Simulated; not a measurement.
This guess for Te₂As is about to be relaxed.

```
Te As
1.0
     3.57352    0.00000    0.00000
     0.00000    4.72173    0.00000
     0.00000    0.00000    6.31016
Te As
2 1
Direct
  0.00000 0.00000 0.28765
  0.00000 0.00000 0.71235
  0.50000 0.00000 0.50000
```

Computed with DFT PBE, scalar-relativistic, plane waves, PAW. Cutoff 420 eV, Gaussian smearing, Γ-centred meshes. Cell and atoms relax first on a coarse mesh, the cell is then made exact in the group found at 0.06 to 0.08 Å, and last on a converged mesh; the steps can't lower the symmetry of their start. No spin polarisation.

A guess keeps its type if space group and coordination stay and the shape of the cell changes little (axis ratios within about 15 %, angles within 6°); the volume may change.

Question: Will the relaxed cell still be of the starting type?

Answer: It doesn't keep its type. The symmetry stays Pmmm (No. 47). The volume per atom shrinks by 9.6 %, from 35.5 to 32.1 Å³. The shortest distance goes from 2.23 Å (Te–As) to 2.88 Å (Te–As). Counting neighbours within 15 % of an atom's shortest distance, the start has As 4, Te 2 and the end As 6, Te 4. In detail, at the end Te has 2 As at 2.88 Å and 2 Te at 3.04 Å; As has 4 Te at 2.88 Å and 2 As at 3.04 Å.

```
CELL_PARAMETERS angstrom
3.03770 0.00000 0.00000
0.00000 3.94834 0.00000
0.00000 0.00000 8.02167
ATOMIC_POSITIONS crystal
Te 0.00000 0.00000 0.23938
Te 0.00000 0.00000 0.76062
As 0.00000 0.50000 0.50000
```

Formation energies are uncorrected and refer to the elements' standard structures at the same level.

Question: At what energy does it end?

Answer: +0.07 eV/atom. It can't be a ground state, since the elements alone are lower.

The last run used a 12×10×6 mesh (in the run's order of axes) for its 3-atom cell and Gaussian smearing of 0.10 eV. No dispersion correction is applied, so the spacing and binding between layers, chains or molecules are poorly described. Spin–orbit coupling, which can matter for Te, is left out. An odd number of electrons in the primitive cell allows no gap without spin; a larger cell or a magnetic state could open one. The cell is a metal run without spin; a magnetic state may lie lower. The reference forms of As and Te are held partly by dispersion forces, which this level lacks. Symmetry constrained the relaxation, so the result can be a saddle point. Another cell of the same search, in C2/m, lies 27 meV/atom lower, so this cell isn't the stable form at this level.

Run times: 3 of the runs behind this (PBE cell relaxation; inputs of 3 to 6 atoms) needed 1.7 to 5.5 min of wall time each, on one thread of Intel Xeon at 2.7 GHz. Launch command: `dft run input.yaml --threads 1 --pin off --max-ram 2560MiB --backend cpu --events-out ev --progress --plain --runs-dir out`. The hosts were shared, so the times are rough. The program was a development build.
